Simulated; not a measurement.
Two states of K₂CrF₄

```yaml
crystal:
  lattice:
    - [0.00000, 4.04363, 0.00000]
    - [4.04363, 0.00000, 0.00000]
    - [2.02182, 2.02182, -6.59942]
  atoms:
    - { symbol: Cr, position: [0.00000, 0.00000, 0.00000] }
    - { symbol: F, position: [0.15100, 0.15100, 0.69800] }
    - { symbol: F, position: [0.84900, 0.84900, 0.30200] }
    - { symbol: K, position: [0.35200, 0.35200, 0.29600] }
    - { symbol: K, position: [0.64800, 0.64800, 0.70400] }
    - { symbol: F, position: [0.00000, 0.50000, 0.00000] }
    - { symbol: F, position: [0.50000, 0.00000, 0.00000] }
```

The numbers come from plane-wave PAW DFT: r2SCAN, 500 eV, 5×5×5 Γ-centred k points, fermi-dirac occupations (width 0.1 eV). Nothing was relaxed. The cell carries a charge of +2 e on a uniform background.

State A: no moments (no spin polarisation). State B: Cr1 up (collinear spin).

Question: Compare the two self-consistent states.

Answer: State B is lower by 223.6 meV an atom at zero smearing; in free energy at this smearing B lies -212.4 meV an atom from A.

```json
{"state": "A", "free energy (meV/atom)": "212.4", "largest moment in a small sphere (μB)": "0.00", "net moment (μB/cell)": "0.00", "gap on mesh (eV)": "metal", "pressure (GPa)": "n/a", "largest force (eV/Å)": "3.99"}
{"state": "B", "free energy (meV/atom)": "0.0", "largest moment in a small sphere (μB)": "2.04", "net moment (μB/cell)": "2.00", "gap on mesh (eV)": "0.14", "pressure (GPa)": "n/a", "largest force (eV/Å)": "3.45"}
```

Origin: a known structure type with other elements, at an estimated volume, so it need not be a known compound. Caveats: semilocal functionals often miss the gap of such magnets; the k mesh is coarse if the cell is a metal; atoms or cell far from equilibrium; charged cell with a uniform background; the gap is not wide against the smearing.

Timing: of two timed runs behind this (inputs of 7 atoms), the shorter took 34 s of wall time and the longer 2.4 min, on one thread (processor not recorded). The program was a development build.
